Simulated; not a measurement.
**Structures of TaSi₃: which is lowest?**

Plane-wave DFT with scalar-relativistic PAW potentials, cutoff 420 eV, Γ-centred meshes chosen by cell and gap, Gaussian smearing with energies taken to zero width. Every cell was relaxed (cell and atoms) in a run of its own, within the symmetry of its start. Functional: PBE.

Relaxed structures (starts from databases or built by putting these elements on another compound's sites):
A. Pm-3m, 4 atoms in the computed cell, a = 3.892 Å; sites (symmetry × multiplicity) Ta m-3m × 1, Si 4/mm.m × 3; start: built
B. I4/mmm, 4 atoms in the computed cell, a = 3.747 Å, c = 8.384 Å; sites (symmetry × multiplicity) Ta 4/mmm × 2, Si -4m2 × 4 + 4/mmm × 2; start: built
C. Pm-3n, 8 atoms in the computed cell, a = 4.935 Å; sites (symmetry × multiplicity) Ta m-3. × 2, Si -4m.2 × 6; start: built
D. Fm-3m, 4 atoms in the computed cell, a = 6.260 Å; sites (symmetry × multiplicity) Ta m-3m × 4, Si -43m × 8 + m-3m × 4; start: built

Rank them by energy. Could pressure change the order?

| structure | group | E − E(lowest) (meV/atom) | V (Å³/atom) | gap on mesh (eV) |
| --- | --- | --- | --- | --- |
| C | Pm-3n | 0.0 | 15.02 | 0.00 |
| B | I4/mmm | 18.6 | 14.71 | 0.00 |
| A | Pm-3m | 151 | 14.73 | 0.00 |
| D | Fm-3m | 356 | 15.33 | 0.00 |

C is lowest, 19 meV/atom under B. The two lowest differ in volume by under 3 %, too little for a first-order estimate of what pressure does to that pair (other pairs aren't weighed here); with rigid cells even 3 % in favour of the higher one would need about 7 GPa. Other structures may lie lower than all of these, and vibrations aren't counted.

Spin-orbit coupling is left out, which matters for the bands of heavy elements.

Cost: 4 timed runs behind this (PBE cell relaxation; inputs of 4 to 8 atoms) took 18 s to 3.3 min of wall time each, on one thread of Arm Neoverse V1. Launch command: `dft run input.yaml --threads 1 --pin off --max-ram 2560MiB --backend cpu --events-out ev --progress --plain --runs-dir out`. The hosts were shared, so the times are rough. The program was a development build.
